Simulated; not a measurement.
**3-layer 2H-MoSSe (ABA) in a perpendicular field**

What dipole does a perpendicular field induce in the 3-layer 2H-MoSSe (ABA), and does the gap follow? A positive field points along +c.

Main program and level: unnamed code; plane-wave DFT, PBE-D3(BJ), built-in PAW.

### Step 1. Set-up

The cell holds 9 atoms: 3 Se, 3 Mo and 3 S. Its edges and angles: a = 3.250 Å, b = 3.250 Å, c = 63.579 Å, α = 90.0°, β = 90.0°, γ = 120.0°. Regions: layer 1: 2H-MoSSe, 3 atoms (1 Se, 1 Mo and 1 S); layer 2: 2H-MoSSe, 3 atoms (1 Se, 1 Mo and 1 S); layer 3: 2H-MoSSe, 3 atoms (1 Se, 1 Mo and 1 S). Vacuum lies along c.

### Step 2. Relaxation

The starting cell is a guess, so the in-plane lattice and the atoms are relaxed first, with the slab cut off from its images along the normal.

Contents of input.yaml:

```yaml
crystal:
  lattice:
    - [3.25, 0.0, 0.0]
    - [-1.625, 2.8145825623, 0.0]
    - [0.0, 0.0, 63.579214136]
  atoms:
    - { symbol: Se, position: [0.3333333333, 0.6666666667, 0.3719769161] }
    - { symbol: Mo, position: [0.0, 0.0, 0.4004205747] }
    - { symbol: S, position: [0.3333333333, 0.6666666667, 0.4253445367] }
    - { symbol: Se, position: [0.6666666667, 0.3333333333, 0.4733161897] }
    - { symbol: Mo, position: [0.3333333333, 0.6666666667, 0.5017598484] }
    - { symbol: S, position: [0.6666666667, 0.3333333333, 0.5266838103] }
    - { symbol: Se, position: [0.3333333333, 0.6666666667, 0.5746554633] }
    - { symbol: Mo, position: [0.0, 0.0, 0.603099122] }
    - { symbol: S, position: [0.3333333333, 0.6666666667, 0.6280230839] }
  periodic: [true, true, false]
kpoints:
  mp_grid: { grid: [12, 12, 1] }
hamiltonian:
  xc: pbe
  dispersion: d3bj
scf:
  occupations: { method: fermi_dirac, width: 0.05 }
  convergence: { dr2_threshold: 1.0e-09 }
relax:
  f_tol: 0.004
  max_steps: 90
  cell: {}
output:
  write_potential: true
  write_density: true
  volumetric_format: npy
```

Launch:

```
dft run input.yaml --threads 4 --pin off --max-ram 8192MiB --backend cpu --events-out ev --progress --plain --runs-dir out
```

Numbers of over 12 decimals in the logs are rounded to 6 here.

Output:

```text
Warning: relax.cell: scf.convergence.dr2_threshold = 1e-9 eV is looser than the 1.3032200773e-10 eV advised for a relaxation that steers and ends on the stress (1e-10 eV for each atom of the cell: 9, times the square of relax.cell.stress_2d_tol = 0.05 N/m over 26.3 Å (the atoms' height at the walk's start and 5 Å past either face), 1.903e-2 GPa, over a crystal's default 0.05). What an SCF threshold leaves in a stress goes as its square root, and in the free energy as the threshold itself, and one threshold admits the most on a small cell: [figures from the program's tests cut] Set scf.convergence.dr2_threshold to 1.3032200773e-10 eV or tighter. [rest of the remark cut]
Engine: dft, x86_64-unknown-linux-gnu
Pseudopotentials: kind: paw
Pseudopotential: Se, paw, valence charge 16, recommended cutoff 420 eV (normal), Se.paw
Pseudopotential: Mo, paw, valence charge 14, recommended cutoff 420 eV (normal), Mo.paw
Pseudopotential: S, paw, valence charge 6, recommended cutoff 420 eV (normal), S.paw
Functional definition: PBE
  parameter kappa = 0.804
  parameter beta = 0.066725
  exchange = pbe_x(kappa = kappa, mu = beta*pi^2/3)
  correlation = pbe_c(beta = beta)
Crystal: 9 atoms, lattice volume = 581.584 Å³
Basis set: ecut = 420 eV, 11553 PW (Γ), exchange–correlation on 48×48×864 points (8 copies of the dense FFT grid, shifted against one another)
Bands: 65, of which v1, the nominal top of the filled ones, is band 54 counted from 1 (53 counted from 0)
Symmetry: 6 space group operations
Space group: P3m1 (ITA 156), of the structure as read, at distance tolerance 8.3e-5 Å
k-points: 19 of 144 (time reversal used)
Non-local potential: Se, projectors of the file, l = 0: 2, l = 1: 2, l = 2: 3, l = 3: 1
Non-local potential: Mo, projectors of the file, l = 0: 3, l = 1: 2, l = 2: 2, l = 3: 1
Non-local potential: S, projectors of the file, l = 0: 2, l = 1: 2, l = 2: 2
PAW form: soft (Blöchl's): semilocal exchange-correlation on the pseudo side does not see the compensation charge
PAW one-centre angular grid: Se, 590 points (default); XC on 64 Gauss nodes
PAW one-centre angular grid: Mo, 590 points (default); XC on 64 Gauss nodes
PAW one-centre angular grid: S, 110 points (default); XC on 64 Gauss nodes
Initial density: superposition of atomic densities (neutral atoms: chi_scale 0, normalization atom), corrected by the library's trained network
Initial wavefunctions: pseudopotential atomic-orbital guess
Functional: x = pbe(κ = 0.804, μ = 0.219515), c = pbe(β = 0.066725)
SCF iter   1: F=—  HF=-33991.638947 eV  |F-HF|=—  |Δ(HF+E_count)|=         —  Δρ=3.66e-3  dr2=3.41e-1  ethr=1.77e-3  ⟨swp⟩=13.3  Hψ=7069  notcnv=0
preconditioner: auto → Resta (q_TF=auto, 2.061 Å⁻¹)  ε∞=3.3  [insulator: Δε(μ)=0.482 eV  Ē_g=7.441 eV  σ=0.050 eV  W_gap=0.98  n_scr=40 (ndim 8)  ℏωp=11.3 eV  f_vac=0.688  D(μ)=0.02/eV (n_scr^D=0)  ε∞_Penn≈3.3  vacuum switching on, ρ_ref=4.0e-3 e/Å³]
SCF iter   2: F=—  HF=-33991.663211 eV  |F-HF|=—  |Δ(HF+E_count)|=   2.43e-2  Δρ=3.52e-3  dr2=5.86e-1  ethr=3.16e-4  ⟨swp⟩=4.2  Hψ=2541  notcnv=0  defer=58
SCF iter   3: F=—  HF=-33991.621904 eV  |F-HF|=—  |Δ(HF+E_count)|=   4.13e-2  Δρ=1.51e-3  dr2=9.51e-3  ethr=3.16e-4  ⟨swp⟩=3.3  Hψ=2084  notcnv=0  defer=54
SCF iter   4: F=—  HF=-33991.626984 eV  |F-HF|=—  |Δ(HF+E_count)|=   5.08e-3  Δρ=5.12e-4  dr2=7.48e-3  ethr=8.80e-6  ⟨swp⟩=3.7  Hψ=3142  notcnv=0  defer=36
SCF iter   5: F=—  HF=-33991.626853 eV  |F-HF|=—  |Δ(HF+E_count)|=   1.32e-4  Δρ=2.65e-4  dr2=9.13e-3  ethr=6.93e-6  ⟨swp⟩=2.6  Hψ=1593  notcnv=0  defer=36
SCF iter   6: F=—  HF=-33991.626938 eV  |F-HF|=—  |Δ(HF+E_count)|=   8.51e-5  Δρ=3.44e-4  dr2=4.57e-3  ethr=6.93e-6  ⟨swp⟩=2.6  Hψ=1563  notcnv=0  defer=36
SCF iter   7: F=—  HF=-33991.626814 eV  |F-HF|=—  |Δ(HF+E_count)|=   1.23e-4  Δρ=1.89e-4  dr2=2.52e-3  ethr=4.23e-6  ⟨swp⟩=1.7  Hψ=1642  notcnv=0  defer=36
SCF iter   8: F=—  HF=-33991.626729 eV  |F-HF|=—  |Δ(HF+E_count)|=   8.50e-5  Δρ=7.46e-5  dr2=7.73e-4  ethr=2.33e-6  ⟨swp⟩=1.6  Hψ=1401  notcnv=0  defer=36
SCF iter   9: F=—  HF=-33991.626701 eV  |F-HF|=—  |Δ(HF+E_count)|=   2.80e-5  Δρ=2.41e-5  dr2=1.02e-4  ethr=7.16e-7  ⟨swp⟩=1.8  Hψ=1441  notcnv=0  defer=36
SCF iter  10: F=—  HF=-33991.626697 eV  |F-HF|=—  |Δ(HF+E_count)|=   4.42e-6  Δρ=1.60e-5  dr2=6.72e-6  ethr=9.49e-8  ⟨swp⟩=2.5  Hψ=1793  notcnv=0  defer=33
SCF iter  11: F=—  HF=-33991.626651 eV  |F-HF|=—  |Δ(HF+E_count)|=   4.64e-5  Δρ=9.11e-6  dr2=2.01e-6  ethr=6.22e-9  ⟨swp⟩=2.6  Hψ=2209  notcnv=0  defer=33
SCF iter  12: F=—  HF=-33991.626651 eV  |F-HF|=—  |Δ(HF+E_count)|=   5.42e-8  Δρ=5.15e-6  dr2=1.19e-6  ethr=1.86e-9  ⟨swp⟩=2.9  Hψ=2247  notcnv=0  defer=33
SCF iter  13: F=—  HF=-33991.626651 eV  |F-HF|=—  |Δ(HF+E_count)|=   1.45e-9  Δρ=2.71e-6  dr2=4.17e-7  ethr=1.10e-9  ⟨swp⟩=2.9  Hψ=1821  notcnv=0  defer=33
SCF iter  14: F=—  HF=-33991.626651 eV  |F-HF|=—  |Δ(HF+E_count)|=   8.85e-9  Δρ=1.17e-6  dr2=4.80e-8  ethr=3.86e-10  ⟨swp⟩=2.2  Hψ=1649  notcnv=0  defer=33
SCF iter  15: F=—  HF=-33991.626651 eV  |F-HF|=—  |Δ(HF+E_count)|=   8.08e-9  Δρ=6.54e-7  dr2=1.17e-8  ethr=4.44e-11  ⟨swp⟩=2.8  Hψ=1936  notcnv=0  defer=33
SCF iter  16: F=-33991.626651 eV  HF=-33991.626651 eV  |F-HF|=2.80e-9  |Δ(HF+E_count)|=   5.93e-9  Δρ=2.37e-7  dr2=4.07e-10  ethr=1.00e-12  ⟨swp⟩=11.1  Hψ=10338  notcnv=0
SCF 1 converged in 16 iterations: F = -33991.626651 eV  dr2 = 4.07e-10
  greatest PAW one-centre occupation: 1.000 electrons in one spin orbital (limit 2), on the Se atom at site 3 (counted from 0), in its partial waves of l = 2
relax step   1: F+E_penalty+E_count = -33991.62665059 eV  Δ(F+E_penalty+E_count) = +0.000e0 eV  max|allowed force component| = 1.531e0 eV/Å  Δτ_max = 0.0000 Å  P = -12.455 N/m  Ω = 581.584 Å³  fix = [c, alpha, beta]  reactions: c +0.000 N/m  (16 SCF iters, accepted)
Crystal: 9 atoms, lattice volume = 572.570 Å³
Basis set: ecut = 420 eV, 11385 PW (Γ), exchange–correlation on 48×48×864 points (8 copies of the dense FFT grid, shifted against one another)
Initial density: handed on by an earlier stage of this run
Initial wavefunctions: those handed on with the density
iter 1 solved again at ethr=4.57e-4 eV; its pass at ethr=3.10e-3 eV (dr2=4.94e-1 eV) is discarded
SCF iter   1: F=—  HF=-33991.683860 eV  |F-HF|=—  |Δ(HF+E_count)|=         —  Δρ=7.11e-3  dr2=5.07e-1  ethr=4.57e-4  ⟨swp⟩=2.4  Hψ=8060  notcnv=0  defer=1
preconditioner: auto → LDOS  [metal: Δε(μ)=0.041 eV  Ē_g=7.975 eV  σ=0.050 eV  W_gap=0.20  n_scr=40 (ndim 8)  ℏωp=11.4 eV  f_vac=0.694  D(μ)=0.41/eV (n_scr^D=6)  β→1.0]
[...]
relax step   4: F+E_penalty+E_count = -33992.04273435 eV  Δ(F+E_penalty+E_count) = -2.378e-2 eV  max|allowed force component| = 8.129e-2 eV/Å  Δτ_max = 0.0967 Å  P = +0.019 N/m  Ω = 569.320 Å³  energy of the carried Pulay correction = +4.163e-4 eV  fix = [c, alpha, beta]  reactions: c +0.000 N/m  (17 SCF iters, accepted)
[...]
relax step   5: F+E_penalty+E_count = -33992.05454068 eV  Δ(F+E_penalty+E_count) = -1.181e-2 eV  max|allowed force component| = 3.831e-2 eV/Å  Δτ_max = 0.1462 Å  P = +0.510 N/m  Ω = 568.116 Å³  energy of the carried Pulay correction = +4.577e-4 eV  fix = [c, alpha, beta]  reactions: c +0.000 N/m  (16 SCF iters, accepted)
[...]
relax step   6: F+E_penalty+E_count = -33992.05532852 eV  Δ(F+E_penalty+E_count) = -7.878e-4 eV  max|allowed force component| = 7.307e-3 eV/Å  Δτ_max = 0.0230 Å  P = +0.151 N/m  Ω = 569.295 Å³  energy of the carried Pulay correction = +4.172e-4 eV  fix = [c, alpha, beta]  reactions: c +0.000 N/m  (15 SCF iters, accepted)
[...]
relax step   7: F+E_penalty+E_count = -33992.05534793 eV  Δ(F+E_penalty+E_count) = -1.941e-5 eV  max|allowed force component| = 3.208e-2 eV/Å  Δτ_max = 0.0109 Å  P = -0.042 N/m  Ω = 569.685 Å³  energy of the carried Pulay correction = +4.038e-4 eV  fix = [c, alpha, beta]  reactions: c +0.000 N/m  (11 SCF iters, accepted)
[...]
relax step   8: F+E_penalty+E_count = -33992.05537981 eV  Δ(F+E_penalty+E_count) = -3.188e-5 eV  max|allowed force component| = 4.909e-3 eV/Å  Δτ_max = 0.0048 Å  P = -0.011 N/m  Ω = 569.757 Å³  energy of the carried Pulay correction = +4.013e-4 eV  fix = [c, alpha, beta]  reactions: c +0.000 N/m  (12 SCF iters, accepted)
[...]
relax step   9: F+E_penalty+E_count = -33992.05539214 eV  Δ(F+E_penalty+E_count) = -1.233e-5 eV  max|allowed force component| = 3.035e-4 eV/Å  Δτ_max = 0.0026 Å  P = +0.000 N/m  Ω = 569.716 Å³  energy of the carried Pulay correction = +4.028e-4 eV  fix = [c, alpha, beta]  reactions: c +0.000 N/m  (12 SCF iters, accepted)
Initial wavefunctions: pseudopotential atomic-orbital guess (no wavefunctions were taken with the density)
iter 1 solved again at ethr=2.05e-7 eV; its pass at ethr=3.10e-3 eV (dr2=2.21e-4 eV) is discarded
SCF iter   1: F=—  HF=-33992.054941 eV  |F-HF|=—  |Δ(HF+E_count)|=         —  Δρ=1.53e-5  dr2=2.03e-7  ethr=2.05e-7  ⟨swp⟩=6.5  Hψ=13179  notcnv=0
SCF iter   2: F=—  HF=-33992.054953 eV  |F-HF|=—  |Δ(HF+E_count)|=   1.17e-5  Δρ=2.90e-6  dr2=1.02e-7  ethr=1.88e-10  ⟨swp⟩=4.7  Hψ=3950  notcnv=0
SCF iter   3: F=—  HF=-33992.054953 eV  |F-HF|=—  |Δ(HF+E_count)|=   1.87e-8  Δρ=2.94e-6  dr2=2.01e-7  ethr=9.48e-11  ⟨swp⟩=3.1  Hψ=2699  notcnv=0
SCF iter   4: F=—  HF=-33992.054953 eV  |F-HF|=—  |Δ(HF+E_count)|=   2.17e-8  Δρ=9.99e-7  dr2=1.39e-8  ethr=9.48e-11  ⟨swp⟩=2.8  Hψ=2070  notcnv=0
SCF iter   5: F=—  HF=-33992.054953 eV  |F-HF|=—  |Δ(HF+E_count)|=   2.90e-9  Δρ=3.93e-7  dr2=1.96e-9  ethr=1.28e-11  ⟨swp⟩=3.3  Hψ=2514  notcnv=0
SCF iter   6: F=-33992.054953 eV  HF=-33992.054953 eV  |F-HF|=2.33e-10  |Δ(HF+E_count)|=   1.24e-9  Δρ=1.51e-7  dr2=7.55e-10  ethr=1.00e-12  ⟨swp⟩=15.6  Hψ=9938  notcnv=0
SCF 10 converged in 6 iterations: F = -33992.054953 eV  dr2 = 7.55e-10
relax step  10: F+E_penalty+E_count = -33992.05495281 eV  Δ(F+E_penalty+E_count) = +4.393e-4 eV  max|allowed force component| = 3.496e-4 eV/Å  Δτ_max = 0.0000 Å  P = +0.004 N/m  Ω = 569.716 Å³  fix = [c, alpha, beta]  reactions: c +0.000 N/m  stress off target by 4.14e-3 N/m on what of the cell is left free  SCF on the basis re-selected at this cell (its energy is not comparable with the rows above)  (6 SCF iters)
basis re-selected at this cell: Δ(F+E_penalty+E_count) = +4.393e-4 eV, ΔP = +0.004 N/m vs the last step (what re-selecting the basis moved, of the pressure what is left beyond the Pulay correction that the steps carried, after the strain that the cell walked since its last selection, with what the two solves' SCF thresholds leave and, on support functions, any second-order correction that the steps lacked; it is no m [...]
WARN: The output density's exchange-correlation potential varies sharply where the density is thin. Do not read a vacuum level from v_tot or v_xc, or from such a field of the output density. On a cell that repeats whose density bears no net charge and no dipole along the vacuum's axis use v_es (v_loc + v_h of the components); under efield.dipole_correction with no amplitude use v_es + v_field, which holds any externa [...]
SCF converged after 6 iterations
Free energy (F): -33992.054953 eV
Harris-Foulkes:  -33992.054953 eV  (|F-HF|=2.33e-10)
Internal energy: -33992.053717 eV  (E = F + TS)
E sigma→0 (E₀):  -33992.054335 eV
Entropy (-TS):   -0.001236 eV (-0.137 meV/atom)
Fermi energy:    -4.745674 eV
--- Per-component energies (eV) ---
  E_band       = -3295.317957
  E_kinetic    = 2005.466273
  E_local      = -1177194.854161  (includes V_loc(G=0)·N_el)
  E_nonlocal   = -1273.196188
  E_hartree    = 587102.833116
  E_xc         = -1158.058455
  E_vxc        = -1248.908890  (∫ρ·V_xc dr)
  E_paw        = -17138.389636  (= ΣΔE_a)
  E_vpaw       = 210.506700  (= ΣTr[D̂ρ^β])
  E_aug_tail   = -0.001677  (compensation charges beyond the density's cutoff)
  E_ewald      = 573667.892154
  E_disp       = -3.745142  (pairwise vdW)
  E_smearing   = -0.001236  (= −TS)
  E_closure    = 0.000000  (closes the sum)
  Σ components = -33992.054953   (vs F -33992.054953, Δ=0.00e0)
--- Forces (eV/Å), atoms counted from 1 ---
  atom   1  Se     0.00000000    -0.00000000    -0.00026118
  atom   2  Mo     0.00000000    -0.00000000    -0.00002461
  atom   3  S      0.00000000    -0.00000000    -0.00009684
  atom   4  Se     0.00000000    -0.00000000     0.00007253
  atom   5  Mo     0.00000000    -0.00000000     0.00023431
  atom   6  S      0.00000000    -0.00000000     0.00034986
  atom   7  Se     0.00000000    -0.00000000    -0.00008048
  atom   8  Mo    -0.00000000    -0.00000000    -0.00014395
  atom   9  S     -0.00000000    -0.00000000    -0.00004704
  max |Σ_I F_I| component: 2.60e-6 eV/Å
--- 2D stress c σ (N/m, compression-positive) ---
        0.004139       0.000000       0.000000
       -0.000000       0.004139       0.000000
        0.000000       0.000000       0.000000
  P = ½ c Tr σ = 0.0041 N/m
--- Band table (eV; the first three rows and the last of 19) ---
  k-point 0: bands = [... 50 lower, -6.1854, -5.7766, -5.3985, -4.8523, -3.3800, -3.3800, -3.0071, -3.0071, ... 7 higher]
  k-point 1: bands = [... 50 lower, -6.2725, -5.7618, -5.4488, -4.9767, -3.5218, -3.3739, -3.3087, -3.0626, ... 7 higher]
  k-point 2: bands = [... 50 lower, -6.4236, -6.1294, -5.7086, -5.3034, -4.0631, -3.6449, -3.5446, -3.2069, ... 7 higher]
  k-point 18: bands = [... 50 lower, -7.1598, -6.2199, -5.7204, -5.0210, -4.5577, -4.0454, -3.4779, -3.3774, ... 7 higher]
  the weakly bound empty levels are not read free of the cell's end (no_gap_told)
--- Relaxed structure (9 steps of the walk, 8 accepted, 1 SCFs on fresh bases) ---
  F+E_penalty+E_count = -33992.05495281 eV   max|allowed force component| = 3.496e-4 eV/Å   (the final SCF, on the basis selected at the relaxed cell)
  cell:  # Å, volume = 569.7156 Å³
    - [3.216667, 0, 0.0]
    - [-1.608334, 2.785716, 0.0]
    - [0.0, 0.0, 63.579214136]
  atoms:
    - { symbol: Se, position: [0.333333, 0.666667, 0.377622] }
    - { symbol: Mo, position: [-1.6447748512725933e-17, -3.49514655903504e-17, 0.404510] }
    - { symbol: S, position: [0.333333, 0.666667, 0.428572] }
    - { symbol: Se, position: [0.666667, 0.333333, 0.474400] }
    - { symbol: Mo, position: [0.333333, 0.666667, 0.501232] }
    - { symbol: S, position: [0.666667, 0.333333, 0.525297] }
    - { symbol: Se, position: [0.333333, 0.666667, 0.571955] }
    - { symbol: Mo, position: [-1.6447748512725936e-17, -3.49514655903504e-17, 0.598783] }
    - { symbol: S, position: [0.333333, 0.666667, 0.622907] }
```

The job ended after 7.2 min (4 threads of Intel Xeon at 2.50GHz (Skylake/Cascade Lake), shared host; peak memory 1.5 GiB).

Relaxation path:

```
step  energy less that of the first step (eV)  largest force component (eV/Å)  volume (Å³)
   1                                   0.0000                          1.5308       581.58
   2                                   0.0141                          2.3109       572.57
   3                                  -0.3923                          0.3253       568.91
   4                                  -0.4161                          0.0813       569.32
   5                                  -0.4279                          0.0383       568.12
   6                                  -0.4287                          0.0073       569.29
   7                                  -0.4287                          0.0321       569.68
   8                                  -0.4287                          0.0049       569.76
   9                                  -0.4287                          0.0003       569.72
 10*                                  -0.4283                          0.0003       569.72
```

Relaxation steps marked * repeat the geometry before them on a plane-wave basis chosen anew for their cell, so energy and pressure can jump there. Relaxation step 2 was tried and not accepted.

Forces are held to the 6 operations that the run works with; a distortion that breaks them can't arise in this run.

```
cell as run  before  after  change
      a (Å)   3.250  3.217  -1.0 %
      b (Å)   3.250  3.217  -1.0 %
```

The atoms that moved most (Å, along periodic axes as changes of fractional coordinates times the final cell, across vacuum about the mean position):

```
atom     dx     dy      dz  length
 Se1  0.000  0.000   0.359   0.359
  S9  0.000  0.000  -0.325   0.325
 Mo8  0.000  0.000  -0.274   0.274
 Mo2  0.000  0.000   0.260   0.260
  S3  0.000  0.000   0.205   0.205
 Se7  0.000  0.000  -0.172   0.172
  S6  0.000  0.000  -0.088   0.088
 Se4  0.000  0.000   0.069   0.069
```

Numbers from this step:

* energy at zero smearing: -33992.0543 eV

The lattice constant a goes from 3.250 to 3.217 Å.

(Part 1 of 3 ends here.)

[Logs are printed without paths, hosts, clocks, repeated set-up lines and the standing remarks that a program may print on its own settings, such as how far it seeks lower states.]

[Hosts, paths, dates, database ids (printed as entryN), source tags and the programs' standing remarks are cut or masked in the printed files.]

[Maps of the electrostatic potential energy from the program leave out the sawtooth potential of an applied field or a dipole correction, so their vacuum need not be flat; planar profiles and work functions include it.]
